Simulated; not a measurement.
The system is MgSe.

```xyz
2
Lattice="4.4903 0.0000 0.0000 -2.2451 3.8887 0.0000 0.0000 0.0000 2.7588" Properties=species:S:1:pos:R:3 pbc="T T T"
Mg    0.0000    0.0000    0.0000
Se    2.2451    1.2962    1.3794
```

The cell was built by a generator and needn't be a form met in nature.

Base run:

```yaml
Program: an electronic-structure code
Functional: PBE
Potentials_or_basis: built-in PAW
Cutoff: "420 eV (not typed: the program's choice for these potentials)"
k_mesh: 7 × 7 × 10
Occupations: gaussian, width 0.011 eV
Spin: no spin polarisation
```

Its results: band gap on the k mesh none (metal or under the smearing width); pressure 2.7 GPa.

**Question.** The run is repeated on the same cell with these changes: functional from PBE to LDA; occupations from gaussian, width 0.011 eV to fermi-dirac, width 0.05 eV. What comes out?

**Answer.** Band gap on the k mesh none (metal or under the smearing width); pressure -0.3 GPa.

Caveats: the PAW data sets come from PBE, with cores solved anew for the run's functional, which leaves a small shift of forces and pressure (some runs).

Wall times with 2 atoms in the input: PBE single point, 2.3 s; LDA band structure, 7.5 s. They ran on 2 threads of Arm Neoverse V1. The times give a sense of scale, and aren't a controlled comparison. The hosts were shared, so the times are rough. The program was a development build.
